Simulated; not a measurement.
## CuO: single point with PBE

Crystal: CuO.

```xyz
4
Lattice="3.1755 0.0000 0.0000 0.0000 3.1755 0.0000 0.0000 0.0000 4.6495" Properties=species:S:1:pos:R:3 pbc="T T T"
Cu    0.0000    0.0000    0.0000
Cu    1.5877    1.5877    0.0000
O     1.5877    0.0000    1.2414
O     0.0000    1.5877    3.4081
```

The cell was built by a generator and needn't be a form met in nature.

```json
{
  "Program": "unnamed code",
  "Task": "single point",
  "Functional": "PBE",
  "Potentials or basis": "built-in PAW",
  "Cutoff": "420 eV (not typed: the program's choice for these potentials)",
  "k mesh": "8 × 8 × 6",
  "Occupations": "fermi-dirac, width 0.05 eV",
  "Spin": "no spin polarisation"
}
```

- Pressure: 16.8 GPa
- Largest force: 0.903 eV/Å
- Band gap on the k mesh: none (metal or under the smearing width)

Forces in eV/Å, atoms in the order of the input:
```
Cu   0.000  0.000  0.000
Cu   0.000  0.000  0.000
O    0.000  0.000 -0.903
O    0.000  0.000  0.903
```

Stress tensor (GPa, compression positive):
```
29.31  0.00  0.00
 0.00 29.31  0.00
 0.00  0.00 -8.33
```

Levels at points of the mesh, in eV from the Fermi level:
```csv
k point,band 21,band 22,band 23,band 24,band 25,band 26,band 27,band 28,band 29,band 30
"(0.00, 0.00, 0.00)",-1.07,-1.07,-0.48,-0.33,0.43,0.43,1.12,6.48,10.91,10.91
"(0.00, 0.00, -0.50)",-0.96,-0.96,-0.75,-0.48,0.26,0.26,2.72,5.63,10.90,10.90
"(0.00, -0.50, 0.00)",-2.31,-2.31,-0.25,-0.25,-0.01,-0.01,5.25,5.25,10.61,10.61
"(0.00, -0.50, -0.50)",-2.35,-2.35,0.03,0.03,0.10,0.10,5.08,5.08,9.72,9.72
"(-0.50, -0.50, 0.00)",-1.64,-1.64,-1.54,-1.54,-0.40,-0.40,5.59,5.59,9.26,9.26
"(-0.50, -0.50, -0.50)",-1.77,-1.77,-1.64,-1.64,-0.29,-0.29,6.50,6.50,9.25,9.25
```

It took 8.5 s on 2 threads of AMD EPYC (Zen 3), with other jobs on the host, peak memory 0.39 GiB.

Caveat: so large a pressure means that the cell lies far from this level's equilibrium, or that cutoff or potentials fall short; the pressure holds a Pulay correction of +0.7 GPa for the finite cutoff; the run has no spin polarisation; semilocal functionals often make such compounds metallic where correlation or magnetic order opens a gap, which also shifts bond lengths. With open d or f shells a metallic result of PBE can be an artefact of self-interaction; +U or a hybrid may open a gap.
